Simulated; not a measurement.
Cu Kα1 powder pattern (kinematic, no thermal factors).
```json
{"2θ (°)": "11.82", "relative intensity": "100"}
{"2θ (°)": "19.77", "relative intensity": "34"}
{"2θ (°)": "23.09", "relative intensity": "47"}
{"2θ (°)": "30.58", "relative intensity": "11"}
{"2θ (°)": "31.11", "relative intensity": "22"}
{"2θ (°)": "37.13", "relative intensity": "56"}
{"2θ (°)": "40.16", "relative intensity": "26"}
{"2θ (°)": "41.40", "relative intensity": "10"}
{"2θ (°)": "42.01", "relative intensity": "16"}
{"2θ (°)": "45.14", "relative intensity": "8"}
{"2θ (°)": "46.27", "relative intensity": "24"}
{"2θ (°)": "46.83", "relative intensity": "14"}
{"2θ (°)": "48.65", "relative intensity": "4"}
{"2θ (°)": "51.65", "relative intensity": "10"}
{"2θ (°)": "53.01", "relative intensity": "5"}
{"2θ (°)": "58.09", "relative intensity": "8"}
{"2θ (°)": "59.04", "relative intensity": "7"}
{"2θ (°)": "59.51", "relative intensity": "6"}
{"2θ (°)": "61.98", "relative intensity": "3"}
{"2θ (°)": "61.99", "relative intensity": "1"}
{"2θ (°)": "63.36", "relative intensity": "3"}
{"2θ (°)": "64.86", "relative intensity": "6"}
{"2θ (°)": "65.75", "relative intensity": "2"}
{"2θ (°)": "67.08", "relative intensity": "2"}
{"2θ (°)": "67.37", "relative intensity": "2"}
{"2θ (°)": "68.53", "relative intensity": "4"}
{"2θ (°)": "70.98", "relative intensity": "15"}
{"2θ (°)": "73.81", "relative intensity": "2"}
{"2θ (°)": "76.47", "relative intensity": "7"}
{"2θ (°)": "76.47", "relative intensity": "2"}
{"2θ (°)": "77.30", "relative intensity": "10"}
{"2θ (°)": "77.72", "relative intensity": "3"}
{"2θ (°)": "79.09", "relative intensity": "3"}
{"2θ (°)": "79.78", "relative intensity": "1"}
{"2θ (°)": "79.92", "relative intensity": "3"}
{"2θ (°)": "81.42", "relative intensity": "3"}
{"2θ (°)": "82.52", "relative intensity": "1"}
{"2θ (°)": "83.19", "relative intensity": "1"}
{"2θ (°)": "86.72", "relative intensity": "3"}
{"2θ (°)": "87.53", "relative intensity": "2"}
{"2θ (°)": "87.94", "relative intensity": "2"}
{"2θ (°)": "89.96", "relative intensity": "1"}
```

The pattern is computed from a structure relaxed with DFT PBE, scalar-relativistic, plane waves, PAW. No spin polarisation. Its elements are Cl, Sn.

**Question.** Give the structure.

**Answer.** SnCl4.
Space group P4/mmm (No. 123). a = 4.488 Å, b = 4.488 Å, c = 7.480 Å, α = 90.00°, β = 90.00°, γ = 90.00°
```tsv
atom	site	symmetry	x	y	z
Sn	1a	4/mmm	0.0000	0.0000	0.0000
Cl	4i	2mm.	0.5000	0.0000	0.2078
```

A pattern alone doesn't exclude other cells with like lines; this is the one computed.

The cell was found from a structure generator's guess, not taken from experiment. No dispersion correction is applied, so the spacing between layers, chains or molecules is poorly fixed.

Wall times with 5 atoms in the input, where recorded: PBE cell relaxation, 19 s; PBE single point, 48 s. They ran on one thread of Intel Xeon Platinum 8488C (Sapphire Rapids). Launch command: `dft run input.yaml --threads 1 --pin off --max-ram 2048MiB --backend cpu --events-out ev --progress --plain --runs-dir out`. This isn't a like-for-like benchmark. The hosts were shared, and the program was a development build.
